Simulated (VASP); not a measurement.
Crystal: SnGeTe3.

```
CELL_PARAMETERS angstrom
3.78342 2.02109 7.37993
-3.52741 1.90115 7.28816
0.02414 -4.07660 7.37784
ATOMIC_POSITIONS crystal
Sn 0.69220 0.66477 0.63323
Sn 0.30167 0.36179 0.29025
Ge 0.97412 0.90363 0.94639
Ge 0.06433 0.03532 0.10923
Te 0.57668 0.25752 0.90811
Te 0.27059 0.89101 0.53876
Te 0.43284 0.71009 0.14201
Te 0.74562 0.15221 0.37309
Te 0.90271 0.52278 0.26977
Te 0.06471 0.48278 0.71554
```

The cell was built by a generator and needn't be a form met in nature.

| Quantity | Value |
| --- | --- |
| Program | VASP 6.6.1 |
| Task | relaxation of cell and atoms |
| Functional | PBE |
| Potentials or basis | VASP PAW PBE potentials, release 64 (Sn_d, Ge_d, Te) |
| Cutoff | 520 eV |
| k mesh | 4 × 4 × 4 |
| Occupations | gaussian, width 0.15 eV |
| Spin | no spin polarisation |

At the start: pressure 3.0 GPa; volume 32.42 Å³/atom.

**Question.** Where does the relaxation end?

**Answer.** Over 44 steps the energy falls by 217.7 meV/atom and the volume is 33.17 Å³/atom (+2.3 %); space group P-1 (No. 2, to 0.05 Å).

Step by step:
| step | energy change (eV) | largest force (eV/Å) | pressure (GPa) | volume (Å³) |
| --- | --- | --- | --- | --- |
| 1 | 0.0000 | 5.4331 | 3.00 | 324.21 |
| 3 | -1.0516 | 1.6601 | -1.19 | 342.42 |
| 5 | -1.7197 | 0.6507 | 0.16 | 321.26 |
| 7 | -1.8957 | 1.2829 | 1.71 | 318.54 |
| 9 | -2.0158 | 0.5405 | 0.44 | 325.89 |
| 11 | -2.0433 | 0.3759 | -0.38 | 332.28 |
| 13 | -2.0934 | 0.3805 | 0.08 | 329.74 |
| 15 | -2.1157 | 0.2402 | 0.13 | 329.87 |
| 17 | -2.1168 | 0.4372 | 0.10 | 331.22 |
| 19 | -2.1410 | 0.1787 | -0.08 | 332.03 |
| 21 | -2.1573 | 0.1483 | 0.04 | 330.75 |
| 23 | -2.1634 | 0.1151 | 0.13 | 330.29 |
| 25 | -2.1663 | 0.0969 | -0.04 | 332.24 |
| 27 | -2.1663 | 0.0972 | -0.11 | 332.39 |
| 29 | -2.1694 | 0.1039 | 0.01 | 331.58 |
| 31 | -2.1713 | 0.0975 | 0.09 | 331.31 |
| 33 | -2.1725 | 0.0755 | 0.11 | 331.36 |
| 35 | -2.1741 | 0.0469 | -0.08 | 332.48 |
| 37 | -2.1753 | 0.0538 | -0.12 | 332.33 |
| 39 | -2.1758 | 0.0536 | 0.16 | 331.17 |
| 41 | -2.1758 | 0.0556 | 0.12 | 331.24 |
| 43 | -2.1765 | 0.0455 | 0.00 | 331.63 |
| 44 | -2.1766 | 0.0269 | 0.02 | 331.67 |

Final structure:
```
Sn Ge Te
1.0
     3.67160    2.08264    7.30965
    -3.57522    2.07346    7.25481
     0.05642   -4.20451    7.29132
Sn Ge Te
2 2 6
Cartesian
  0.1211 -0.0033 14.5608
  0.0654 0.0161 7.2018
  0.1783 -0.0168 20.5717
  -0.0002 0.0365 1.1833
  1.2610 -2.0686 12.5074
  -2.2121 0.0501 12.4799
  -1.0828 2.0813 9.2476
  2.4001 -0.0321 9.2785
  1.3566 2.0108 12.5006
  -1.1692 -1.9909 9.2653
```

The PBE cell relaxation behind this (10 atoms in its input) needed 37 min on 8 MPI ranks of Intel Xeon Platinum 8488C (Sapphire Rapids). The command was `mpirun -np 8 vasp_std > vasp.out`. The host was shared with other jobs.
